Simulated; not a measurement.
## Structures of AgBi$_{3}$: which is lowest?

Plane-wave DFT with scalar-relativistic PAW potentials, cutoff 420 eV, Γ-centred meshes chosen by cell and gap, Gaussian smearing with energies taken to zero width. Every cell was relaxed (cell and atoms) in a run of its own, within the symmetry of its start. Functional: PBE.

Relaxed structures (starts from databases or built by putting these elements on another compound's sites):
A. P6_3/mmc, 8 atoms in the computed cell, a = 5.276 Å, c = 9.848 Å; sites (symmetry × multiplicity) Ag -6m2 × 2, Bi -6m2 × 2 + 3m. × 4; start: built
B. I4/mmm, 4 atoms in the computed cell, a = 5.127 Å, c = 8.814 Å; sites (symmetry × multiplicity) Ag 4/mmm × 2, Bi -4m2 × 4 + 4/mmm × 2; start: built

Q: Rank them by energy. Could pressure change the order?

A:
| structure | group | E − E(lowest) (meV/atom) | V (Å³/atom) | gap on mesh (eV) |
| --- | --- | --- | --- | --- |
| B | I4/mmm | 0.0 | 28.96 | 0.00 |
| A | P6_3/mmc | 1.2 | 29.68 | 0.00 |

B and A are level within the 5 meV/atom that separate runs leave open. The two lowest differ in volume by under 3 %, too little for a first-order estimate of what pressure does to that pair (other pairs aren't weighed here). Other structures may lie lower than all of these, and vibrations aren't counted.

Spin-orbit coupling is left out, which matters for the bands of heavy elements. For Tl, Pb and Bi spin-orbit coupling shifts energies too.

Of two timed runs behind this (PBE cell relaxation; inputs of 4 to 8 atoms), the shorter took 2 min of wall time and the longer 4.5 min, on one thread of Arm Neoverse V2 or Intel Xeon 6975P-C (Granite Rapids). Launch command: `dft run input.yaml --threads 1 --pin off --max-ram 2560MiB --backend cpu --events-out ev --progress --plain --runs-dir out`. The hosts were shared with other jobs. The program was a development build.
